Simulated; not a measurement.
Start of a relaxation of MoF:

```
CELL_PARAMETERS angstrom
0.00000 2.47432 2.47432
2.47432 0.00000 2.47432
2.47432 2.47432 0.00000
ATOMIC_POSITIONS crystal
Mo 0.00000 0.00000 0.00000
F 0.50000 0.50000 0.50000
```

All numbers below come from an electronic-structure code, DFT PBE, scalar-relativistic, plane waves, PAW. Cutoff 420 eV, Gaussian smearing, Γ-centred meshes. Cell and atoms relax on a converged mesh. In metals the finer mesh still leaves noise of several meV/atom or more. The steps can't lower the symmetry of their start. Collinear spin, starting moments Mo 1.0 μB.

A guess keeps its type if space group and coordination stay and the shape of the cell changes little (axis ratios within about 15 %, angles within 6°); the volume may change.

Question: Does it keep its structure type, or change into something else?

Answer: It keeps its type: symmetry leaves only the cell edge free. The symmetry stays Fm-3m (No. 225). The end has the rock salt type. The volume per atom shrinks by 8.0 %, from 15.1 to 13.9 Å³. The shortest distance goes from 2.47 Å (Mo–F) to 2.41 Å (Mo–F). Counting neighbours within 15 % of an atom's shortest distance, the start has F 6, Mo 6 and the end F 6, Mo 6.

The zero of energy is the elements' standard structures at the same level (F₂ as a molecule); no fitted shifts are applied.

Question: At what energy does it end?

Answer: +0.58 eV/atom. A positive value: parting into the elements would lower its energy.

The last run used collinear spin, a 20×20×20 mesh for its 2-atom cell and Gaussian smearing of 0.10 eV. Another magnetic order may lie lower. Symmetry constrained the relaxation, so the result can be a saddle point. Another cell of MoF relaxed alike, in R-3m, lies 0.92 eV/atom lower, so this cell isn't the stable form at this level.

Wall times with 2 atoms in the input, where recorded: PBE single point, 16 s; PBE cell relaxation (3 runs), 73 s to 16 min each. They ran on one thread of Intel Xeon at 2.5 GHz (Skylake/Cascade Lake). Launch command: `dft run input.yaml --threads 1 --pin off --max-ram 2560MiB --backend cpu --events-out ev --progress --plain --runs-dir out`. The times give a sense of scale, and aren't a controlled comparison. The hosts were shared, so the times are rough. The program was a development build.
